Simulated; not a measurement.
CGeHCl (chair-type functionalised monolayer): the band gap by level of theory

All numbers come from an electronic-structure code. These are computed values for a non-magnetic cell that may be hypothetical; none is a measurement.

CGeHCl (chair-type functionalised monolayer), relaxed with r2SCAN. The sheet's in-plane cell has a = 3.308 Å, b = 3.308 Å (γ = 120.0°), and its outermost atoms lie 3.80 Å apart along the normal. Around C lie 1 H at 1.10 Å and 3 Ge at 2.00 Å; around Ge lie 3 C at 2.00 Å and 1 Cl at 2.12 Å; around H lie 1 C at 1.10 Å; around Cl lie 1 Ge at 2.12 Å.

Gaps on the r2SCAN cell, each the least over its mesh and the special points:
```csv
level,k mesh,gap (eV),kind,edges,least direct gap (eV)
LDA,12×12×1,2.45,direct,Γ,2.45
PBE,12×12×1,2.50,direct,Γ,2.50
PBE+SOC,12×12×1,2.46,direct,Γ,2.46
r2SCAN,12×12×1,3.03,direct,Γ,3.03
r2SCANh,6×6×1,3.66,direct,Γ,3.66
HSE06,6×6×1,3.52,direct,Γ,3.52
HSE06+SOC,6×6×1,3.49,direct,Γ,3.49
PBE0,6×6×1,4.18,direct,Γ,4.18
r2SCAN0,6×6×1,4.54,direct,Γ,4.54
```
PBE: smearing of 0.02 eV; the others have fixed occupations.
Wave cutoffs: 420 eV, 500 eV (r2SCAN, r2SCANh, r2SCAN0).

The HSE06 gap is direct at Γ: 3.52 eV. Spin-orbit coupling changes the PBE gap by -0.037 eV, to 2.46 eV. Spin-orbit coupling changes the HSE06 gap by -0.035 eV, to 3.49 eV.

r2SCAN covers 52 % of the step from PBE to HSE06, while HSE06 needs about 11 times r2SCAN's rough cost (on a coarser mesh). For gaps to 0.1 eV, spin-orbit coupling (up to 0.04 eV here) can be left out. All these functionals give a gap of the same kind, direct.

Only the levels marked +SOC include spin-orbit coupling.

For some runs the program warns that the potential is rough where the density is thin, which bears on empty states near the vacuum.

Timing: 11 timed runs behind this (inputs of 4 atoms) needed 3.8 s to 4.9 min of wall time each (median 31 s), on 4 threads of AMD EPYC 7B13 (Zen 3). Of these: LDA single point, 3.8 s; r2SCAN single point, 7.4 s; PBE relaxation, 23 s; HSE06 single point, 81 s; r2SCANh single point, 85 s; r2SCAN0 single point, 1.7 min. Launch command: `dft run input.yaml --threads 4 --pin off --max-ram 5529MiB --backend cpu --events-out ev --progress --plain --runs-dir out`. This isn't a like-for-like benchmark. The hosts were shared, and the program was a development build.
